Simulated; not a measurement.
3 distorted cells of Ti, built from the bcc lattice (two-atom cell). Level of theory: PBE (LAPW, all electrons, scalar relativity, no spin–orbit coupling, point nuclei). Sampling: 2×2×2 (shift 0.5, 0.5, 0.5 mesh steps) mesh with 0.15 eV Fermi–Dirac smearing (a coarse mesh, not converged over the zone). In metals such a mesh can move stress, forces and moments by their own size. Spin-restricted.

Question: Rank the cells by free energy an atom on this mesh, lowest first.
A.
13.03 Å³ an atom
```
CELL_PARAMETERS angstrom
2.82987 -0.01240 0.05604
-0.01240 3.08271 0.00815
0.05604 0.00815 2.98886
ATOMIC_POSITIONS crystal
Ti 0.26344 0.05590 0.17899
Ti 0.72514 0.57248 0.67017
```
B.
19.28 Å³ an atom
```
CELL_PARAMETERS angstrom
3.38865 0.10796 0.00252
0.10796 3.36406 -0.01163
0.00252 -0.01163 3.38675
ATOMIC_POSITIONS crystal
Ti 0.43760 0.34435 0.95187
Ti 0.96472 0.80611 0.40557
```
C.
13.76 Å³ an atom
```
CELL_PARAMETERS angstrom
2.91861 0.01027 -0.03457
0.01027 3.13984 -0.00500
-0.03457 -0.00500 3.00432
ATOMIC_POSITIONS crystal
Ti 0.09586 0.18687 0.04886
Ti 0.59268 0.71505 0.55105
```

Answer: B (lowest), C (+0.68 eV an atom), A (+0.98 eV an atom).

From the lowest up, pressure and r.m.s. force: -2.8 GPa, 0.66 eV/Å; 60.2 GPa, 0.30 eV/Å; 77.1 GPa, 0.60 eV/Å.
